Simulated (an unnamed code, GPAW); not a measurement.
## Ballistic transport through an Ir chain with a Sn atom bridging one bond, from relaxation to T(E)

How well does an Ir chain with a Sn atom bridging one bond conduct once its atoms have relaxed, and how much do cheaper levels lose?

Calculated with GPAW 26.7.0 and the unnamed code; unnamed-code plane waves; relaxation of the junction with the lead ends held; PAW set soft_1, in the first sound run; inputs show where later runs differ.

## 1. The starting structure

The cell holds 17 atoms: 16 Ir and 1 Sn. Its edges and angles: a = 9.000 Å, b = 9.000 Å, c = 37.000 Å, α = 90.0°, β = 90.0°, γ = 90.0°. Regions: left lead, 8 atoms (8 Ir); channel, 1 atom (1 Sn); right lead, 8 atoms (8 Ir). Vacuum lies along a and b. The structure is stacked along c, and the current runs across the ab planes.

## 2. Relaxing the atoms

Transmission follows bond lengths closely, so the atoms between the held lead ends are relaxed first, from a slightly shaken start that lets symmetry break.

input.yaml

```yaml
crystal:
  lattice:
    - [9.0, 0.0, 0.0]
    - [0.0, 9.0, 0.0]
    - [0.0, 0.0, 37.0]
  atoms:
    - { symbol: Ir, position: [0.5, 0.5, 0.0310810811] }
    - { symbol: Ir, position: [0.5, 0.5, 0.0932432432] }
    - { symbol: Ir, position: [0.5, 0.5, 0.1554054054] }
    - { symbol: Ir, position: [0.5, 0.5, 0.2175675676] }
    - { symbol: Ir, position: [0.5, 0.5, 0.2797297297] }
    - { symbol: Ir, position: [0.5, 0.5, 0.3418918919] }
    - { symbol: Ir, position: [0.5036708748, 0.5011281043, 0.4036162393] }
    - { symbol: Ir, position: [0.4957991938, 0.4936845958, 0.4662313283] }
    - { symbol: Sn, position: [0.7382968437, 0.4970928135, 0.4998200247] }
    - { symbol: Ir, position: [0.4998271799, 0.4924107239, 0.5345339026] }
    - { symbol: Ir, position: [0.493243848, 0.506198747, 0.596424785] }
    - { symbol: Ir, position: [0.5, 0.5, 0.6581081081] }
    - { symbol: Ir, position: [0.5, 0.5, 0.7202702703] }
    - { symbol: Ir, position: [0.5, 0.5, 0.7824324324] }
    - { symbol: Ir, position: [0.5, 0.5, 0.8445945946] }
    - { symbol: Ir, position: [0.5, 0.5, 0.9067567568] }
    - { symbol: Ir, position: [0.5, 0.5, 0.9689189189] }
kpoints:
  mp_grid: { grid: [1, 1, 2] }
hamiltonian:
  xc: pbe
  pseudopotentials: { kind: paw, paw: { folder: soft_1 } }
scf:
  occupations: { method: fermi_dirac, width: 0.1 }
relax:
  f_tol: 0.03
  max_steps: 80
  constraints: [{ sites: [0, 1, 2, 3, 4, 5, 11, 12, 13, 14, 15, 16] }]
```

Started as:

```
$ dft run input.yaml --threads 4 --pin off --max-ram 8192MiB --backend cpu --events-out ev --progress --plain --runs-dir out
```

Numbers of over 12 decimals in the logs are rounded to 6 here.

The program printed:

```text
Engine: dft, x86_64-unknown-linux-gnu
Pseudopotentials: kind: paw
Pseudopotential: Ir, paw, valence charge 17, recommended cutoff 420 eV (normal), soft_1/Ir.paw
Pseudopotential: Sn, paw, valence charge 14, recommended cutoff 420 eV (normal), soft_1/Sn.paw
Functional definition: PBE
  parameter kappa = 0.804
  parameter beta = 0.066725
  exchange = pbe_x(kappa = kappa, mu = beta*pi^2/3)
  correlation = pbe_c(beta = beta)
Crystal: 17 atoms, lattice volume = 2997.000 Å³
Basis set: ecut = 420 eV, 58559 PW (Γ), exchange–correlation on 128×128×500 points (8 copies of the dense FFT grid, shifted against one another)
Bands: 172, of which v1, the nominal top of the filled ones, is band 143 counted from 1 (142 counted from 0)
Symmetry: 1 space group operations
Space group: P1 (ITA 1), of the structure as read, at distance tolerance 1.4e-4 Å
k-points: 2
Non-local potential: Ir, projectors of the file, l = 0: 3, l = 1: 2, l = 2: 2, l = 3: 1
Non-local potential: Sn, projectors of the file, l = 0: 2, l = 1: 2, l = 2: 2, l = 3: 1
PAW form: soft (Blöchl's): semilocal exchange-correlation on the pseudo side does not see the compensation charge
PAW one-centre angular grid: Ir, 590 points (default); XC on 64 Gauss nodes
PAW one-centre angular grid: Sn, 590 points (default); XC on 64 Gauss nodes
Initial density: superposition of atomic densities (neutral atoms: chi_scale 0, normalization atom)
Initial wavefunctions: pseudopotential atomic-orbital guess
Functional: x = pbe(κ = 0.804, μ = 0.219515), c = pbe(β = 0.066725)
SCF iter   1: F=—  HF=-196958.052877 eV  |F-HF|=—  |Δ(HF+E_count)|=         —  Δρ=2.19e-2  dr2=1.49e1  ethr=3.10e-3  ⟨swp⟩=7.0  Hψ=1368  notcnv=0  defer=3
preconditioner: auto → LDOS  [metal: Δε(μ)=0.114 eV  Ē_g=3.995 eV  σ=0.100 eV  W_gap=0.28  n_scr=328 (ndim 8)  ℏωp=8.3 eV  f_vac=0.739  D(μ)=41.37/eV (n_scr^D=206)  β→1.0]
SCF iter   2: F=—  HF=-196954.558616 eV  |F-HF|=—  |Δ(HF+E_count)|=    3.49e0  Δρ=1.06e-2  dr2=7.83e0  ethr=3.10e-3  ⟨swp⟩=3.0  Hψ=734  notcnv=0  defer=3
SCF iter   3: F=—  HF=-196954.290587 eV  |F-HF|=—  |Δ(HF+E_count)|=   2.68e-1  Δρ=3.82e-3  dr2=4.78e-1  ethr=2.74e-3  ⟨swp⟩=3.0  Hψ=517  notcnv=0  defer=3
SCF iter   4: F=—  HF=-196954.259174 eV  |F-HF|=—  |Δ(HF+E_count)|=   3.14e-2  Δρ=1.59e-3  dr2=1.58e-1  ethr=1.67e-4  ⟨swp⟩=3.0  Hψ=696  notcnv=0  defer=4
SCF iter   5: F=—  HF=-196954.230768 eV  |F-HF|=—  |Δ(HF+E_count)|=   2.84e-2  Δρ=4.63e-4  dr2=1.67e-2  ethr=5.53e-5  ⟨swp⟩=2.0  Hψ=543  notcnv=0  defer=4
SCF iter   6: F=—  HF=-196954.231723 eV  |F-HF|=—  |Δ(HF+E_count)|=   9.55e-4  Δρ=2.23e-4  dr2=4.12e-3  ethr=5.83e-6  ⟨swp⟩=2.0  Hψ=565  notcnv=0  defer=4
SCF iter   7: F=—  HF=-196954.231568 eV  |F-HF|=—  |Δ(HF+E_count)|=   1.55e-4  Δρ=9.25e-5  dr2=5.70e-4  ethr=1.44e-6  ⟨swp⟩=2.0  Hψ=407  notcnv=0  defer=4
SCF iter   8: F=—  HF=-196954.231596 eV  |F-HF|=—  |Δ(HF+E_count)|=   2.79e-5  Δρ=4.38e-5  dr2=1.34e-4  ethr=1.99e-7  ⟨swp⟩=1.0  Hψ=340  notcnv=0  defer=4
SCF iter   9: F=—  HF=-196954.231590 eV  |F-HF|=—  |Δ(HF+E_count)|=   5.24e-6  Δρ=2.33e-5  dr2=4.44e-5  ethr=4.68e-8  ⟨swp⟩=2.0  Hψ=345  notcnv=0  defer=4
SCF iter  10: F=-196954.231581 eV  HF=-196954.231592 eV  |F-HF|=1.08e-5  |Δ(HF+E_count)|=   1.11e-6  Δρ=1.31e-5  dr2=1.30e-5  ethr=7.87e-9  ⟨swp⟩=4.0  Hψ=955  notcnv=0
SCF 1 converged in 10 iterations: F = -196954.231581 eV  dr2 = 1.30e-5
  greatest PAW one-centre occupation: 1.000 electrons in one spin orbital (limit 2), on the Ir atom at site 7 (counted from 0), in its partial waves of l = 0
relax step   1: F+E_penalty+E_count = -196954.23158081 eV  Δ(F+E_penalty+E_count) = +0.000e0 eV  max|allowed force component| = 1.668e0 eV/Å  Δτ_max = 0.0000 Å  (10 SCF iters, dr2 threshold 2.25e-5 eV, accepted)
Initial density: handed on by an earlier stage of this run
Initial wavefunctions: those handed on with the density
iter 1 solved again at ethr=2.29e-4 eV; its pass at ethr=3.10e-3 eV (dr2=6.56e-1 eV) is discarded
SCF iter   1: F=—  HF=-196954.493432 eV  |F-HF|=—  |Δ(HF+E_count)|=         —  Δρ=3.36e-3  dr2=5.52e-1  ethr=2.29e-4  ⟨swp⟩=1.0  Hψ=1125  notcnv=0  defer=2
preconditioner: auto → LDOS  [metal: Δε(μ)=0.023 eV  Ē_g=3.644 eV  σ=0.100 eV  W_gap=0.06  n_scr=328 (ndim 8)  ℏωp=8.3 eV  f_vac=0.755  D(μ)=49.46/eV (n_scr^D=280)  β→1.0]
SCF iter   2: F=—  HF=-196954.492258 eV  |F-HF|=—  |Δ(HF+E_count)|=   1.17e-3  Δρ=2.84e-3  dr2=6.63e-1  ethr=1.93e-4  ⟨swp⟩=3.5  Hψ=605  notcnv=0  defer=2
SCF iter   3: F=—  HF=-196954.384458 eV  |F-HF|=—  |Δ(HF+E_count)|=   1.08e-1  Δρ=4.86e-4  dr2=1.84e-2  ethr=1.93e-4  ⟨swp⟩=3.0  Hψ=646  notcnv=0  defer=2
SCF iter   4: F=—  HF=-196954.383345 eV  |F-HF|=—  |Δ(HF+E_count)|=   1.11e-3  Δρ=1.92e-4  dr2=3.73e-3  ethr=6.44e-6  ⟨swp⟩=2.0  Hψ=490  notcnv=0  defer=2
SCF iter   5: F=—  HF=-196954.383528 eV  |F-HF|=—  |Δ(HF+E_count)|=   1.83e-4  Δρ=9.83e-5  dr2=5.16e-4  ethr=1.30e-6  ⟨swp⟩=1.0  Hψ=342  notcnv=0  defer=2
SCF iter   6: F=-196954.383421 eV  HF=-196954.383493 eV  |F-HF|=7.14e-5  |Δ(HF+E_count)|=   3.56e-5  Δρ=3.69e-5  dr2=8.92e-5  ethr=3.50e-8  ⟨swp⟩=3.5  Hψ=1311  notcnv=0
SCF 2 converged in 6 iterations: F = -196954.383421 eV  dr2 = 8.92e-5
relax step   2: F+E_penalty+E_count = -196954.38342118 eV  Δ(F+E_penalty+E_count) = -1.518e-1 eV  max|allowed force component| = 1.264e0 eV/Å  Δτ_max = 0.1747 Å  (6 SCF iters, dr2 threshold 1.00e-4 eV, accepted)
SCF iter   1: F=—  HF=-196954.634786 eV  |F-HF|=—  |Δ(HF+E_count)|=         —  Δρ=3.14e-3  dr2=5.56e-1  ethr=2.22e-3  ⟨swp⟩=5.0  Hψ=719  notcnv=0  defer=2
preconditioner: auto → LDOS  [metal: Δε(μ)=0.023 eV  Ē_g=3.628 eV  σ=0.100 eV  W_gap=0.06  n_scr=328 (ndim 8)  ℏωp=8.3 eV  f_vac=0.755  D(μ)=49.56/eV (n_scr^D=288)  β→1.0]
SCF iter   2: F=—  HF=-196954.618633 eV  |F-HF|=—  |Δ(HF+E_count)|=   1.62e-2  Δρ=1.46e-3  dr2=1.19e-1  ethr=1.95e-4  ⟨swp⟩=3.0  Hψ=616  notcnv=0  defer=2
SCF iter   3: F=—  HF=-196954.609794 eV  |F-HF|=—  |Δ(HF+E_count)|=   8.84e-3  Δρ=8.97e-4  dr2=3.29e-2  ethr=4.16e-5  ⟨swp⟩=2.5  Hψ=552  notcnv=0  defer=2
SCF iter   4: F=—  HF=-196954.602989 eV  |F-HF|=—  |Δ(HF+E_count)|=   6.80e-3  Δρ=1.77e-4  dr2=1.34e-3  ethr=1.15e-5  ⟨swp⟩=2.0  Hψ=445  notcnv=0  defer=2
SCF iter   5: F=—  HF=-196954.602795 eV  |F-HF|=—  |Δ(HF+E_count)|=   1.94e-4  Δρ=4.80e-5  dr2=1.17e-4  ethr=4.67e-7  ⟨swp⟩=2.0  Hψ=509  notcnv=0  defer=2
SCF iter   6: F=-196954.602813 eV  HF=-196954.602828 eV  |F-HF|=1.48e-5  |Δ(HF+E_count)|=   3.34e-5  Δρ=2.26e-5  dr2=3.06e-5  ethr=3.49e-8  ⟨swp⟩=3.0  Hψ=1131  notcnv=0
SCF 3 converged in 6 iterations: F = -196954.602813 eV  dr2 = 3.06e-5
[...]
relax step  10: F+E_penalty+E_count = -196954.87854288 eV  Δ(F+E_penalty+E_count) = -6.206e-7 eV  max|allowed force component| = 1.584e-2 eV/Å  Δτ_max = 0.0000 Å  (4 SCF iters, accepted)
relax step  11: F+E_penalty+E_count = -196954.87904724 eV  Δ(F+E_penalty+E_count) = -5.044e-4 eV  max|allowed force component| = 4.564e-2 eV/Å  Δτ_max = 0.0534 Å  (8 SCF iters, accepted)
relax step  12: F+E_penalty+E_count = -196954.87952687 eV  Δ(F+E_penalty+E_count) = -4.796e-4 eV  max|allowed force component| = 6.351e-2 eV/Å  Δτ_max = 0.0474 Å  (5 SCF iters, dr2 threshold 2.08e-6 eV, accepted)
relax step  13: F+E_penalty+E_count = -196954.88054370 eV  Δ(F+E_penalty+E_count) = -1.017e-3 eV  max|allowed force component| = 1.884e-1 eV/Å  Δτ_max = 0.1636 Å  (6 SCF iters, dr2 threshold 4.03e-6 eV, accepted)
relax step  14: F+E_penalty+E_count = -196954.88154490 eV  Δ(F+E_penalty+E_count) = -1.001e-3 eV  max|allowed force component| = 1.444e-1 eV/Å  Δτ_max = 0.0159 Å  (4 SCF iters, dr2 threshold 3.55e-5 eV, accepted)
relax step  15: F+E_penalty+E_count = -196954.88524124 eV  Δ(F+E_penalty+E_count) = -3.696e-3 eV  max|allowed force component| = 5.049e-2 eV/Å  Δτ_max = 0.1122 Å  (7 SCF iters, dr2 threshold 1.22e-5 eV, accepted)
relax step  16: F+E_penalty+E_count = -196954.88880349 eV  Δ(F+E_penalty+E_count) = -3.562e-3 eV  max|allowed force component| = 1.277e-1 eV/Å  Δτ_max = 0.1950 Å  (9 SCF iters, accepted)
relax step  17: F+E_penalty+E_count = -196954.89163241 eV  Δ(F+E_penalty+E_count) = -2.829e-3 eV  max|allowed force component| = 2.544e-1 eV/Å  Δτ_max = 0.1949 Å  (8 SCF iters, dr2 threshold 1.99e-6 eV, accepted)
relax step  18: F+E_penalty+E_count = -196954.89399027 eV  Δ(F+E_penalty+E_count) = -2.358e-3 eV  max|allowed force component| = 2.027e-1 eV/Å  Δτ_max = 0.0545 Å  (5 SCF iters, dr2 threshold 6.47e-5 eV, accepted)
relax step  19: F+E_penalty+E_count = -196954.89866230 eV  Δ(F+E_penalty+E_count) = -4.672e-3 eV  max|allowed force component| = 4.450e-2 eV/Å  Δτ_max = 0.1422 Å  (7 SCF iters, dr2 threshold 2.61e-5 eV, accepted)
relax step  20: F+E_penalty+E_count = -196954.90170569 eV  Δ(F+E_penalty+E_count) = -3.043e-3 eV  max|allowed force component| = 7.141e-2 eV/Å  Δτ_max = 0.1955 Å  (9 SCF iters, accepted)
relax step  21: F+E_penalty+E_count = -196954.90320813 eV  Δ(F+E_penalty+E_count) = -1.502e-3 eV  max|allowed force component| = 1.248e-1 eV/Å  Δτ_max = 0.1952 Å  (9 SCF iters, accepted)
relax step  22: F+E_penalty+E_count = -196954.90387003 eV  Δ(F+E_penalty+E_count) = -6.619e-4 eV  max|allowed force component| = 7.233e-2 eV/Å  Δτ_max = 0.0170 Å  (4 SCF iters, dr2 threshold 1.56e-5 eV, accepted)
relax step  23: F+E_penalty+E_count = -196954.90467662 eV  Δ(F+E_penalty+E_count) = -8.066e-4 eV  max|allowed force component| = 1.319e-2 eV/Å  Δτ_max = 0.0888 Å  (6 SCF iters, dr2 threshold 1.76e-6 eV, accepted)
relax step  24: F+E_penalty+E_count = -196954.90467711 eV  Δ(F+E_penalty+E_count) = -4.921e-7 eV  max|allowed force component| = 1.304e-2 eV/Å  Δτ_max = 0.0000 Å  (3 SCF iters, accepted)
relax step  25: F+E_penalty+E_count = -196954.90491892 eV  Δ(F+E_penalty+E_count) = -2.418e-4 eV  max|allowed force component| = 9.354e-3 eV/Å  Δτ_max = 0.0780 Å  (8 SCF iters, accepted)
SCF iter   1: F=—  HF=-196954.905296 eV  |F-HF|=—  |Δ(HF+E_count)|=         —  Δρ=3.76e-4  dr2=4.84e-3  ethr=1.26e-5  ⟨swp⟩=4.0  Hψ=879  notcnv=0  defer=2
preconditioner: auto → LDOS  [metal: Δε(μ)=0.041 eV  Ē_g=3.610 eV  σ=0.100 eV  W_gap=0.10  n_scr=328 (ndim 8)  ℏωp=8.3 eV  f_vac=0.754  D(μ)=49.47/eV (n_scr^D=280)  β→1.0]
SCF iter   2: F=—  HF=-196954.905694 eV  |F-HF|=—  |Δ(HF+E_count)|=   3.99e-4  Δρ=2.71e-4  dr2=4.05e-3  ethr=1.69e-6  ⟨swp⟩=3.0  Hψ=626  notcnv=0  defer=2
SCF iter   3: F=—  HF=-196954.904710 eV  |F-HF|=—  |Δ(HF+E_count)|=   9.84e-4  Δρ=6.51e-5  dr2=2.73e-4  ethr=1.42e-6  ⟨swp⟩=2.0  Hψ=500  notcnv=0  defer=2
SCF iter   4: F=—  HF=-196954.904713 eV  |F-HF|=—  |Δ(HF+E_count)|=   3.08e-6  Δρ=1.47e-5  dr2=1.36e-5  ethr=9.53e-8  ⟨swp⟩=2.0  Hψ=487  notcnv=0  defer=2
SCF iter   5: F=—  HF=-196954.904964 eV  |F-HF|=—  |Δ(HF+E_count)|=   2.51e-4  Δρ=8.79e-6  dr2=5.90e-6  ethr=4.76e-9  ⟨swp⟩=2.0  Hψ=550  notcnv=0  defer=2
SCF iter   6: F=—  HF=-196954.904965 eV  |F-HF|=—  |Δ(HF+E_count)|=   3.22e-7  Δρ=3.39e-6  dr2=7.65e-7  ethr=2.06e-9  ⟨swp⟩=2.0  Hψ=461  notcnv=0  defer=2
SCF iter   7: F=—  HF=-196954.904965 eV  |F-HF|=—  |Δ(HF+E_count)|=   1.38e-7  Δρ=1.46e-6  dr2=1.44e-7  ethr=2.68e-10  ⟨swp⟩=1.5  Hψ=343  notcnv=0  defer=2
SCF iter   8: F=-196954.904965 eV  HF=-196954.904965 eV  |F-HF|=1.10e-8  |Δ(HF+E_count)|=   3.26e-9  Δρ=5.72e-7  dr2=1.97e-8  ethr=3.50e-11  ⟨swp⟩=4.0  Hψ=1062  notcnv=0
SCF 26 converged in 8 iterations: F = -196954.904965 eV  dr2 = 1.97e-8
relax step  26: F+E_penalty+E_count = -196954.90496489 eV  Δ(F+E_penalty+E_count) = -4.596e-5 eV  max|allowed force component| = 5.091e-3 eV/Å  Δτ_max = 0.0415 Å  (8 SCF iters, accepted)
SCF converged after 8 iterations
Free energy (F): -196954.904965 eV
Harris-Foulkes:  -196954.904965 eV  (|F-HF|=1.10e-8)
Internal energy: -196953.354512 eV  (E = F + TS)
E sigma→0 (E₀):  -196954.129738 eV
Entropy (-TS):   -1.550453 eV (-91.203 meV/atom)
Fermi energy:    -3.156776 eV
--- Per-component energies (eV) ---
  E_band       = -8969.003398
  E_kinetic    = 8769.567865
  E_local      = -89587.186250  (includes V_loc(G=0)·N_el)
  E_nonlocal   = 3226.926279
  E_hartree    = 38774.926929
  E_xc         = -3741.309821
  E_vxc        = -4089.835032  (∫ρ·V_xc dr)
  E_paw        = -152626.751089  (= ΣΔE_a)
  E_vpaw       = -4838.337810  (= ΣTr[D̂ρ^β])
  E_aug_tail   = 0.006115  (compensation charges beyond the density's cutoff)
  E_ewald      = -1769.534539
  E_smearing   = -1.550453  (= −TS)
  E_closure    = 0.000000  (closes the sum)
  Σ components = -196954.904965   (vs F -196954.904965, Δ=0.00e0)
--- Forces (eV/Å), atoms counted from 1 ---
  atom   1  Ir    -0.00237621    -0.00236754     0.10172991
  atom   2  Ir     0.00407341     0.00400675     0.05246441
  atom   3  Ir    -0.00604047    -0.00595753    -0.20038598
  atom   4  Ir    -0.00493788    -0.00501454     0.07988411
  atom   5  Ir     0.20218345     0.20194111     0.40295135
  atom   6  Ir    -0.19261662    -0.19177588     0.96563267
  atom   7  Ir    -0.00163896    -0.00170350    -0.00293584
  atom   8  Ir     0.00509118     0.00425114     0.00354793
  atom   9  Sn    -0.00426461    -0.00376237    -0.00260374
  atom  10  Ir     0.00108824     0.00061938     0.00232302
  atom  11  Ir     0.00044742     0.00023892    -0.00338071
  atom  12  Ir    -0.19335292    -0.19253138    -0.96299371
  atom  13  Ir     0.20171252     0.20141527    -0.40376783
  atom  14  Ir    -0.00526693    -0.00522553    -0.07836802
  atom  15  Ir    -0.00578444    -0.00580305     0.20037257
  atom  16  Ir     0.00381814     0.00384386    -0.05278484
  atom  17  Ir    -0.00215468    -0.00219086    -0.10168798
  max |Σ_I F_I| component: 1.94e-5 eV/Å
--- Relaxed structure (26 steps of the walk, 26 accepted, 0 SCFs on fresh bases) ---
  F+E_penalty+E_count = -196954.90496489 eV   max|allowed force component| = 5.091e-3 eV/Å
  atoms:
    - { symbol: Ir, position: [0.5, 0.5, 0.0310810811] }
    - { symbol: Ir, position: [0.5, 0.5, 0.0932432432] }
    - { symbol: Ir, position: [0.5, 0.5, 0.1554054054] }
    - { symbol: Ir, position: [0.5, 0.5, 0.217568] }
    - { symbol: Ir, position: [0.5, 0.5, 0.2797297297] }
    - { symbol: Ir, position: [0.5, 0.5, 0.3418918919] }
    - { symbol: Ir, position: [0.558658, 0.558554, 0.402419] }
    - { symbol: Ir, position: [0.508835, 0.509028, 0.465026] }
    - { symbol: Sn, position: [0.684575, 0.683764, 0.500000] }
    - { symbol: Ir, position: [0.508886, 0.509005, 0.534931] }
    - { symbol: Ir, position: [0.558477, 0.558393, 0.597573] }
    - { symbol: Ir, position: [0.5, 0.5, 0.6581081081] }
    - { symbol: Ir, position: [0.5, 0.5, 0.7202702703] }
    - { symbol: Ir, position: [0.5, 0.5, 0.782432] }
    - { symbol: Ir, position: [0.5, 0.5, 0.844595] }
    - { symbol: Ir, position: [0.5, 0.5, 0.9067567568] }
    - { symbol: Ir, position: [0.5, 0.5, 0.968919] }
```

Run time: 3.9 min. Hardware: 4 threads of AMD EPYC 9R14 (Zen 4), shared host; peak memory 4.6 GiB.

The steps of the relaxation (22 of 26):

| step | energy less that of the first step (eV) | largest force component (eV/Å) |
| --- | --- | --- |
| 1 | 0.0000 | 1.6684 |
| 2 | -0.1518 | 1.2636 |
| 3 | -0.3712 | 0.4731 |
| 5 | -0.5701 | 0.3963 |
| 6 | -0.6084 | 0.3051 |
| 7 | -0.6307 | 0.2296 |
| 8 | -0.6433 | 0.0879 |
| 9 | -0.6470 | 0.0159 |
| 11 | -0.6475 | 0.0456 |
| 12 | -0.6479 | 0.0635 |
| 13 | -0.6490 | 0.1884 |
| 14 | -0.6500 | 0.1444 |
| 15 | -0.6537 | 0.0505 |
| 16 | -0.6572 | 0.1277 |
| 18 | -0.6624 | 0.2027 |
| 19 | -0.6671 | 0.0445 |
| 20 | -0.6701 | 0.0714 |
| 21 | -0.6716 | 0.1248 |
| 22 | -0.6723 | 0.0723 |
| 24 | -0.6731 | 0.0130 |
| 25 | -0.6733 | 0.0094 |
| 26 | -0.6734 | 0.0051 |

The atoms that moved most (Å):

| atom | dx | dy | dz | length |
| --- | --- | --- | --- | --- |
| Sn9 | -0.483 | 1.680 | 0.007 | 1.748 |
| Ir11 | 0.587 | 0.470 | 0.042 | 0.753 |
| Ir7 | 0.495 | 0.517 | -0.044 | 0.717 |
| Ir8 | 0.117 | 0.138 | -0.045 | 0.187 |
| Ir10 | 0.082 | 0.149 | 0.015 | 0.171 |

The relaxed structure:

```cif
data_structure
_symmetry_space_group_name_H-M 'P 1'
_symmetry_Int_Tables_number 1
_cell_length_a 9.0000
_cell_length_b 9.0000
_cell_length_c 37.0000
_cell_angle_alpha 90.000
_cell_angle_beta 90.000
_cell_angle_gamma 90.000
_cell_volume 2997.00
loop_
_atom_site_label
_atom_site_type_symbol
_atom_site_fract_x
_atom_site_fract_y
_atom_site_fract_z
_atom_site_occupancy
Ir1 Ir 0.50000 0.50000 0.03108 1
Ir2 Ir 0.50000 0.50000 0.09324 1
Ir3 Ir 0.50000 0.50000 0.15541 1
Ir4 Ir 0.50000 0.50000 0.21757 1
Ir5 Ir 0.50000 0.50000 0.27973 1
Ir6 Ir 0.50000 0.50000 0.34189 1
Ir7 Ir 0.55866 0.55855 0.40242 1
Ir8 Ir 0.50883 0.50903 0.46503 1
Sn9 Sn 0.68457 0.68376 0.50000 1
Ir10 Ir 0.50889 0.50900 0.53493 1
Ir11 Ir 0.55848 0.55839 0.59757 1
Ir12 Ir 0.50000 0.50000 0.65811 1
Ir13 Ir 0.50000 0.50000 0.72027 1
Ir14 Ir 0.50000 0.50000 0.78243 1
Ir15 Ir 0.50000 0.50000 0.84459 1
Ir16 Ir 0.50000 0.50000 0.90676 1
Ir17 Ir 0.50000 0.50000 0.96892 1
```

This step gave:

```
free energy         : -196954.9050 eV
smearing term TS    : 1.550 eV
symmetry operations : 1
```

The relaxation lowered the energy of the cell by 0.673 eV.

(Continued in part 2 of 4.)

[Logs are printed without paths, hosts, clocks, repeated set-up lines and the standing remarks that a program may print on its own settings, such as how far it seeks lower states.]

[Hosts, paths, dates, database ids (printed as entryN), source tags and the programs' standing remarks are cut or masked in the printed files.]
